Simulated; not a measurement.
Level of theory: DFT PBE, scalar-relativistic, plane waves, PAW. The screen uses 420 eV, coarse Γ-centred meshes (up to 0.6 Å⁻¹ on the start cell), Gaussian smearing of 0.15 eV, tolerances of 0.08 eV/Å and 0.8 GPa and 16 steps at most, with the symmetry of each start kept. No spin polarisation. Energies are free energies per atom, good to some tens of meV/atom, end volumes are rough, and groups of ends are read at 0.1 Å.

Two trial cells of Be3Se2O, not yet relaxed:

A.

```xyz
6
Lattice="2.9081 -3.6686 0.0000 2.9081 3.6686 0.0000 0.0000 0.0000 4.7199" Properties=species:S:1:pos:R:3 pbc="T T T"
Be    4.4995    0.0000    0.0000
Be    1.3167    0.0000    0.0000
Be    0.0000    0.0000    2.3600
Se    1.4541    1.8343    0.6728
Se    1.4541   -1.8343    4.0472
O     0.0000    0.0000    0.0000
```

B.

```xyz
6
Lattice="4.8611 0.0000 0.0000 -2.4306 4.2098 0.0000 0.0000 0.0000 4.4846" Properties=species:S:1:pos:R:3 pbc="T T T"
Be    3.2050    0.0000    0.7126
Be   -1.6025    2.7756    0.7126
Be    0.8280    1.4342    0.7126
Se    0.0000    2.8066    1.2493
Se    2.4306    1.4033    1.2493
O     0.0000    0.0000    0.4918
```

Question: Which is lower as given, and which after relaxing?

Answer: As given, A is lower by 0.34 eV/atom. Relaxed, B is lower by 0.38 eV/atom, so the order turns round. A goes from C222 at 16.8 Å³/atom to C222 at 15.5 Å³/atom and gains 1.26 eV/atom. B goes from P31m at 15.3 Å³/atom to P31m at 23.5 Å³/atom and gains 1.97 eV/atom. The closest pair in A goes from Be–O at 1.32 Å to Be–O at 1.58 Å. The closest pair in B goes from Be–O at 1.67 Å to Be–O at 1.55 Å. At the end: counting O or Se atoms around Be (for each partner element, those within 1.25 times its shortest distance or 1.15 times the sum of covalent radii, where it is the nearest in units of that sum or under 1.3; a plus sign parts groups by distance over the sum of covalent radii; a slash parts the counts of unlike sites), A has Be 3+2/6 and B has Be 3.

No dispersion correction is applied, so the spacing and binding between layers, chains or molecules are poorly described (P31m), and this can change margins and order among such cells.

Cost: of two of the runs behind this (PBE cell relaxation; inputs of 6 atoms), the shorter took 36 s of wall time and the longer 53 s, on one thread of Arm Neoverse V2. Launch command: `dft run input.yaml --threads 1 --pin off --max-ram 2560MiB --backend cpu --events-out ev --progress --plain --runs-dir out`. The hosts were shared, so the times are rough. The program was a development build.
